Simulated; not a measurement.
**A plane-wave run on In₂Co₃S₂**

Input file of the program:

```yaml
crystal:
  lattice:
    - [-0.060709, -3.095833, 4.376309]
    - [2.750912, -1.624274, -4.397278]
    - [2.98478, 1.620378, 4.318143]
  atoms:
    - { symbol: In, position: [0.000664, 0.999755, 0.008874] }
    - { symbol: Co, position: [0.975263, 0.492014, 0.511341] }
    - { symbol: Co, position: [0.50178, 0.998093, 0.512458] }
    - { symbol: Co, position: [0.98562, 0.006926, 0.510198] }
    - { symbol: S, position: [0.726907, 0.284403, 0.84883] }
    - { symbol: S, position: [0.279867, 0.730468, 0.165962] }
    - { symbol: In, position: [0.497963, 0.490498, 0.491837] }
kpoints:
  mp_grid: { grid: [4, 4, 4], shift: [0.0, 0.0, 0.0] }
magnetization:
  spin_polarized: false
scf:
  occupations: { method: fermi_dirac }
  lower_state_search: "off"
  max_iter: 200
hamiltonian:
  pseudopotentials: { kind: paw }
  xc: { exchange: { rpw86: 0.89, b88: 0.11 }, correlation: lyp }
basis:
  ecutwfc: 420
  fft_grid_basis: typed
output:
  forces: true
  stress: true
  eigenvalues: true
  bader: true
  populations: true
  elf: true
  write_potential: true
  volumetric_format: npy
  dos:
    e_range: [-12, 8]
    de: 0.05
    projected: { site_lists: { Co: [Co], In: [In], S: [S] } }
checkpoint:
  read: saved_state
```

The run starts from an earlier solution of this cell. 

Parts of the output:

```
SCF iter   1: F=—  Δρ=2.66e-3  dr2=5.17e-3
SCF iter   2: F=—  Δρ=1.38e-3  dr2=2.00e-3
SCF iter   3: F=—  Δρ=2.31e-4  dr2=1.47e-4
SCF iter   4: F=—  Δρ=1.39e-4  dr2=2.04e-5
SCF iter   5: F=—  Δρ=3.84e-5  dr2=1.23e-6
SCF iter   6: F=—  Δρ=2.16e-5  dr2=4.28e-7
SCF iter   7: F=-28565.3522 eV  Δρ=1.02e-5  dr2=7.51e-8
Free energy (F): -28565.3522 eV
Harris-Foulkes:  -28565.3522 eV  (|F-HF|=2.70e-8)
Internal energy: -28565.1570 eV  (E = F + TS)
E sigma→0 (E₀):  -28565.2546 eV
Entropy (-TS):   -0.1951 eV (-27.876 meV/atom)
Fermi energy:    12.3322 eV
--- Per-component energies (eV) ---
  E_band       = -951.5600
  E_kinetic    = 2068.7257
  E_local      = -14658.7791  (includes V_loc(G=0)·N_el)
  E_nonlocal   = 2140.1768
  E_hartree    = 6277.8160
  E_xc         = -1097.5949
  E_vxc        = -971.2979  (∫ρ·V_xc dr)
  E_paw        = -14256.9494  (= ΣΔE_a)
  E_vpaw       = -2085.9879  (= ΣTr[D̂ρ^β])
  E_aug_tail   = 0.0002  (compensation charges beyond the density's cutoff)
  E_ewald      = -9037.6862
  E_core_change = -0.8662  (= ΣΔE_core)
  E_smearing   = -0.1951  (= −TS)
--- Forces (eV/Å), atoms counted from 1 ---
  atom   1  In    -0.1323    -0.0960    -0.1604
  atom   2  Co     0.1433    -1.1407    -0.1392
  atom   3  Co    -0.1126     0.4275    -0.4990
  atom   4  Co    -0.3604    -0.3759     0.7914
  atom   5  S     -0.5953     0.2228    -0.2044
  atom   6  S      0.9143     0.7673     0.3849
  atom   7  In     0.1431     0.1950    -0.1732
--- Stress (GPa, compression-positive) ---
        2.3474      -0.9644       0.2292
       -0.9644       6.3174       0.0159
        0.2292       0.0159       7.3059
  P = ⅓ Tr σ = 5.3235 GPa (53.235 kbar)
--- Löwdin populations: 7 sites ---
  site symbol       q [e]
     0     In     13.1708
     1     Co     16.5510
     2     Co     16.5449
     3     Co     16.5446
     4      S      6.1747
     5      S      6.2565
     6     In     13.2314
  spilling = 0.0059 (of n_electrons = 89.0000)
--- Bader charges: 7 sites ---
  site symbol  charge [e]  shift [e]
     0     In      0.6124     0.0002
     1     Co      0.0931     0.0023
     2     Co      0.0888     0.0027
     3     Co      0.0716     0.0025
     4      S     -0.6805     0.0040
     5      S     -0.7296     0.0043
     6     In      0.5441     0.0006
```

Total energies depend on the potentials used, so only differences within one code and one set of settings carry meaning.

Origin: a strained cell with displaced atoms, so it need not be a known compound. Caveats: no spin polarisation, so a magnetic state may lie lower; the k mesh is coarse if the cell is a metal; forces of this functional can be a tenth off on these datasets.

Timing: the run behind this (7 atoms in its input) took 1.8 min of wall time on one thread (processor not recorded). The program was a development build.
